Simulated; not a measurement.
Structure: GeF2 (2H monolayer), at its r2SCAN minimum. The sheet's in-plane cell has a = 3.332 Å, b = 3.332 Å (γ = 120.0°), and its outermost atoms lie 2.45 Å apart along the normal. Ge has 6 F at 2.28 Å; F has 3 Ge at 2.28 Å.

```xyz
3
Lattice="3.3321 0.0000 0.0000 -1.6660 2.8856 0.0000 0.0000 0.0000 28.0264" Properties=species:S:1:pos:R:3 pbc="T T F"
Ge    0.0000    1.9238    9.0000
F     1.6660    0.9619   10.2267
F     1.6660    0.9619    7.7733
```
Two periodic directions, a and b.

4 runs of the program on this cell differ in the functional (and in the settings that go with it). Levels are in eV from each run's valence top; v1 is the last filled band, c1 the first empty one.

Run A, mean stress 0.0 N/m (compression positive):
```tsv
point	v4	v3	v2	v1	c1	c2
Γ	-3.01	-3.01	-2.56	-2.00	3.50	7.33
M	-4.12	-3.20	-2.36	-0.42	3.08	6.29
K	-4.24	-3.64	-2.33	0.00	3.62	5.91
```

Run B, mean stress -0.2 N/m (compression positive):
```tsv
point	v4	v3	v2	v1	c1	c2
Γ	-3.61	-3.61	-3.26	-2.34	5.36	9.31
M	-4.76	-3.82	-3.05	-0.45	4.78	8.33
K	-4.88	-4.29	-3.02	0.00	5.40	7.88
```

Run C, mean stress +0.4 N/m (compression positive):
```tsv
point	v4	v3	v2	v1	c1	c2
Γ	-3.45	-3.45	-3.08	-2.26	4.34	8.33
M	-4.59	-3.65	-2.86	-0.44	3.85	7.28
K	-4.71	-4.12	-2.84	0.00	4.45	6.84
```

Run D, mean stress +3.2 N/m (compression positive):
```tsv
point	v4	v3	v2	v1	c1	c2
Γ	-5.77	-5.77	-5.58	-3.15	11.21	12.17
M	-6.95	-6.01	-5.36	-0.47	10.45	14.73
K	-7.02	-6.53	-5.33	0.00	11.16	14.26
```

Q: Match the runs to r2SCAN, HSE06, r2SCAN0, Hartree-Fock.

A: A is r2SCAN, B is r2SCAN0, C is HSE06, D is Hartree-Fock. In order of the gap: r2SCAN 3.08, HSE06 3.85, r2SCAN0 4.78, Hartree-Fock 10.45 eV.

(Calculated; spin-unpolarised; the phase may be known or hypothetical.)

The runs are scalar-relativistic, without spin-orbit coupling.

The stress of a hybrid is loosely converged in these runs.

The meshes of the hybrids are coarse, so their gaps aren't converged to the digits shown.

Timing: 7 timed runs behind this (inputs of 3 atoms) took 5.6 to 68 s of wall time each (median 36 s), on 2 threads of AMD EPYC 7R13 (Zen 3), plus one NVIDIA H100 GPU for 5 of the runs. Among them: r2SCAN single point, 11 s on 2 threads; r2SCAN relaxation, 27 s on one NVIDIA H100 GPU, with 2 threads; HSE06 single point, 40 s on one NVIDIA H100 GPU, with 2 threads; r2SCAN0 single point, 68 s on one NVIDIA H100 GPU, with 2 threads. The times give a sense of scale, and aren't a controlled comparison. The hosts were shared, so the times are rough. The program was a development build.
